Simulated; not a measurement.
H started on a Mg site next to Mg started in the widest void in rocksalt MgO, 65 atoms, charge +1

All numbers come from an electronic-structure code (PAW, plane waves, no spin–orbit coupling) at the single k point (¼, ¼, ¼) without its symmetry partners. The atoms were relaxed with PBEsol in a fixed cell; other functionals are single points on those atoms unless said otherwise. The valence top and gap of the host come from its small cell on a dense mesh, with the band extrema sought between the mesh points, lined up by the mean potential, PBEsol gap 4.62 eV, HSE06 gap 6.46 eV. The charge correction uses an assumed dielectric constant of 9.8.

Cell: a = 8.429 Å, b = 8.429 Å, c = 8.429 Å, α = 90.00°, β = 90.00°, γ = 90.00°.

Nearest atoms after relaxation, from the placed atom (for vacancies from the middle of the vacant sites): O at 0.99 Å, Mg at 1.93 Å, Mg at 1.93 Å, Mg at 1.93 Å, O at 2.17 Å, O at 2.17 Å, O at 2.18 Å, Mg at 2.62 Å.

Chemical potentials μ are those of reference phases of the elements at zero temperature by the same functional (the usual solids, diamond for C, grey Sn, and the molecules H2, N2, O2, F2, Cl2, Br2 and S8).

| functional | E(defect) − E(host) − Σ nμ + q·E_VBM (eV) | monopole (eV) | alignment (eV) | formation energy at E_F = VBM (eV) | moment (μB) | wall time, shared host |
| --- | --- | --- | --- | --- | --- | --- |
| PBEsol | -0.77 | 0.25 | -0.05 | -0.57 | 0 (no spin) | 18 s on NVIDIA H100 (relaxation) |
| HSE06 | -1.69 | 0.25 | -0.05 | -1.49 | 0 (no spin) | 14 s on NVIDIA H100 |

Problem. How does the monopole term follow by hand for this cubic cell?

Solution. q²·α·e²/(4πε₀)/(2εL) with the Madelung constant α = 2.837 and e²/4πε₀ = 14.40 eV·Å: 1 × 2.837 × 14.40 / (2 × 9.8 × 8.429) = 0.25 eV.

HSE06 one-electron levels near the gap (the ten most localised at most), from the host's valence top, not corrected for the charge's images:

| level (eV) | spin | filling | atoms sharing it | element of the atom with most weight |
| --- | --- | --- | --- | --- |
| -0.05 | both | 2.00 | 33.2 | spread |
| -0.03 | both | 2.00 | 33.8 | spread |

All elements are taken at their own reference at once; growth conditions shift these energies, within the limits that competing phases set.

One k point and a cell of this size can leave errors of several tenths of an eV in such numbers.
